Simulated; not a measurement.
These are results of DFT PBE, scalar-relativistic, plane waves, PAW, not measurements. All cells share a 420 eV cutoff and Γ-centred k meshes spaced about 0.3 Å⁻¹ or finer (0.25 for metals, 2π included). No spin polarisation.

All energies are static (0 K, no zero-point motion).

Two forms of B₆C were relaxed alike.

1.

```cif
data_structure
_symmetry_space_group_name_H-M 'R-3m:H'
_symmetry_Int_Tables_number 166
_cell_length_a 5.6422
_cell_length_b 5.6422
_cell_length_c 10.9800
_cell_angle_alpha 90.000
_cell_angle_beta 90.000
_cell_angle_gamma 120.000
_cell_volume 302.71
loop_
_atom_site_label
_atom_site_type_symbol
_atom_site_symmetry_multiplicity
_atom_site_Wyckoff_symbol
_atom_site_fract_x
_atom_site_fract_y
_atom_site_fract_z
_atom_site_occupancy
B1 B 18 h 0.22931 0.45862 0.77948 1
B2 B 18 h 0.48682 0.97364 0.29729 1
C1 C 6 c 0.33333 0.66667 0.08794 1
```

2.

```cif
data_structure
_symmetry_space_group_name_H-M 'R-3m:H'
_symmetry_Int_Tables_number 166
_cell_length_a 5.5551
_cell_length_b 5.5551
_cell_length_c 12.2432
_cell_angle_alpha 90.000
_cell_angle_beta 90.000
_cell_angle_gamma 120.000
_cell_volume 327.20
loop_
_atom_site_label
_atom_site_type_symbol
_atom_site_symmetry_multiplicity
_atom_site_Wyckoff_symbol
_atom_site_fract_x
_atom_site_fract_y
_atom_site_fract_z
_atom_site_occupancy
B1 B 18 h 0.49337 0.50663 0.30754 1
B2 B 18 h 0.11206 0.88794 0.88849 1
C1 C 6 c 0.33333 0.66667 0.29752 1
```

Question: Which would you expect to be lower, and how large is the difference?

Answer: Cell 2 is lower, by 50 meV/atom. Cell 1 has space group R-3m (No. 166), 7.2 Å³/atom and no gap on its mesh; cell 2 has space group R-3m (No. 166), 7.8 Å³/atom and no gap. Counting B atoms around C (those within 1.25 times the shortest such distance or 1.15 times the sum of covalent radii, 1.27 where that leaves under three), cell 1 and cell 2 both have C 3. Cell 1 holds B–B bonds in all directions (shortest 1.70 Å) and C–C pairs (shortest 1.73 Å); cell 2 holds B–B bonds in all directions (shortest 1.71 Å). The lower one is the more open, so pressure narrows the difference. Both come from trial cells of a structure search. The part of the Crystallography Open Database at hand lists B6C in space group No. 63, which no cell shown has.

Trial moments fell under 0.15 μB along the way in R-3m; another start might hold them. With atoms moved at random, cell 2 came back. Cell 1 had no clear such test and can be a saddle point.

Wall-clock times, where recorded: PBE single point (4 runs, 14 atoms), 31 to 38 s each on one thread; PBE cell relaxation (2 runs, 14 atoms), 36 to 61 s each on one thread; PBE phonon run, 8.4 min on 3 threads. They ran on Arm Neoverse V1. Launch command of the longest: `dft run input.yaml --threads 3 --pin off --max-ram 7680MiB --backend cpu --events-out ev --progress --plain --runs-dir out`. Each time covers all that its run computed. The hosts were shared, so the times are rough. The program was a development build.
